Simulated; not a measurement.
BeBr2 built on the 3R-MoS2 prototype (r2SCAN+rVV10 geometry), in the program:

```cif
data_structure
_symmetry_space_group_name_H-M 'P 1'
_symmetry_Int_Tables_number 1
_cell_length_a 6.7401
_cell_length_b 6.7401
_cell_length_c 6.7401
_cell_angle_alpha 29.485
_cell_angle_beta 29.485
_cell_angle_gamma 29.485
_cell_volume 65.66
loop_
_atom_site_label
_atom_site_type_symbol
_atom_site_fract_x
_atom_site_fract_y
_atom_site_fract_z
_atom_site_occupancy
Be1 Be 0.00000 0.00000 0.00000 1
Br1 Br 0.41251 0.41251 0.41251 1
Br2 Br 0.25415 0.25415 0.25415 1
```

G0W0@PBE with 246 empty bands, a screening cutoff of 140 eV and a 4×4×4 mesh (PAW, contour deformation) gives 4.581 eV over the mesh points, from a PBE gap of 3.012 eV; it sums over 254 bands with 253 plane waves in the screening and a wave cutoff of 420 eV. G0W0 here is at a finite number of bands, screening cutoff and k mesh, not at the basis limit. Note: simulated data, non-magnetic, for a generated structure that need not be the stable one.

(1) Estimate the gap with potentials of the kind norm-conserving.

(2) Estimate the gap with frequency model Godby-Needs pole.

(3) Estimate the gap with starting point HSE06.

Answers

(1) 4.517 eV (-0.064 eV), from a Kohn-Sham gap of 3.020 eV.

(2) 4.539 eV (-0.042 eV), from a Kohn-Sham gap of 3.012 eV.

(3) 5.010 eV (+0.429 eV), from a Kohn-Sham gap of 4.008 eV.

Spin-orbit coupling is left out.

Timing: 4 timed runs behind this (inputs of 3 atoms) took 97 s to 8.4 min of wall time each, on 2 threads of Arm Neoverse V2. Launch command: `dft run input.yaml --threads 2 --pin off --max-ram 3686MiB --backend cpu --events-out ev --progress --plain --runs-dir out`. The hosts were shared, so the times are rough. The program was a development build.
